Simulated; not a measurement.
One element of this relaxed crystal is hidden as X:

```
cell (Å)
  2.908 -3.378 0.000
  2.908 3.378 0.000
  0.000 0.000 2.812
  X 0.2961 0.2961 0.0000
  X 0.7039 0.7039 0.0000
  Ir 0.7841 0.2159 0.5000
  Ir 0.2159 0.7841 0.5000
```

All-electron LAPW under PBE, scalar-relativistic and spin-polarised, finds it within 0.06 GPa of zero pressure, with a formation energy of -0.53 eV/atom from the elements, no gap. The structure needn't be the ground state.

Question: Which element is X?

Answer: V, which makes the crystal VIr. Neighbours weren't tried against these numbers.

Of two timed runs behind this (inputs of 4 atoms), the shorter needed 14 s of wall time and the longer 3.6 min, on 2 threads of Intel Xeon 6975P-C (Granite Rapids). The hosts were shared, and the program was a development build.
